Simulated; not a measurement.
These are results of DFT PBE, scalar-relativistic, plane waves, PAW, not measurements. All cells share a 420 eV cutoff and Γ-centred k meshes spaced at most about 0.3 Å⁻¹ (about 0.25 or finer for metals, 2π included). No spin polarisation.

All energies are static (0 K, no zero-point motion).

**Question.** Which of these relaxed structures of Si2C3 is the lowest in energy?
1.

Space group R3m:H (No. 160). a = 3.011 Å, b = 3.011 Å, c = 36.800 Å, α = 90.00°, β = 90.00°, γ = 120.00°
| atom | site | symmetry | x | y | z |
| --- | --- | --- | --- | --- | --- |
| Si | 3a | 3m | 0.3333 | 0.6667 | 0.2700 |
| Si | 3a | 3m | 0.0000 | 0.0000 | 0.2009 |
| Si | 3a | 3m | 0.3333 | 0.6667 | 0.0629 |
| Si | 3a | 3m | 0.6667 | 0.3333 | 0.1318 |
| C | 3a | 3m | 0.6667 | 0.3333 | 0.3303 |
| C | 3a | 3m | 0.6667 | 0.3333 | 0.2884 |
| C | 3a | 3m | 0.3333 | 0.6667 | 0.2188 |
| C | 3a | 3m | 0.6667 | 0.3333 | 0.0806 |
| C | 3a | 3m | 0.0000 | 0.0000 | 0.1497 |
| C | 3a | 3m | 0.3333 | 0.6667 | 0.0116 |

2.

Space group P-6m2 (No. 187). a = 3.081 Å, b = 3.081 Å, c = 9.433 Å, α = 90.00°, β = 90.00°, γ = 120.00°
```tsv
atom	site	symmetry	x	y	z
Si	1a	-6m2	0.0000	0.0000	0.0000
Si	1d	-6m2	0.3333	0.6667	0.5000
C	2i	3m.	0.6667	0.3333	0.0818
C	1b	-6m2	0.0000	0.0000	0.5000
```

3.

Space group P6_3/mmc (No. 194). a = 2.627 Å, b = 2.627 Å, c = 23.179 Å, α = 90.00°, β = 90.00°, γ = 120.00°
```csv
atom,site,symmetry,x,y,z
Si,4f,3m.,0.6667,0.3333,0.1966
C,2c,-6m2,0.6667,0.3333,0.7500
C,4f,3m.,0.6667,0.3333,0.0000
```

**Answer.** 1. The next of these, cell 3, lies 0.58 eV/atom higher. Counting C atoms around Si (those within 1.25 times the shortest such distance or 1.15 times the sum of covalent radii, 1.27 where that leaves under three; a slash parts the counts of unlike sites): cell 1 has Si 4; cell 3 has Si 3; cell 2 has Si 3/6. Cell 1 holds C–C pairs (shortest 1.54 Å); cell 3 holds Si–Si pairs (shortest 2.48 Å) and C–C nets (shortest 1.52 Å); cell 2 holds C–C pairs (shortest 1.54 Å). All come from invented guesses. Shaken at random and relaxed again, cell 3 came back. Even the lowest of the cells shown lies +0.15 eV/atom against the elements.

No dispersion correction is applied, so the spacing and binding between layers, chains or molecules are poorly described (P6_3/mmc, P-6m2), and this can change margins and order among such cells. Cells without such a test can be saddle points. Some candidate types were left out of the draw beforehand, so a known form may be missing.
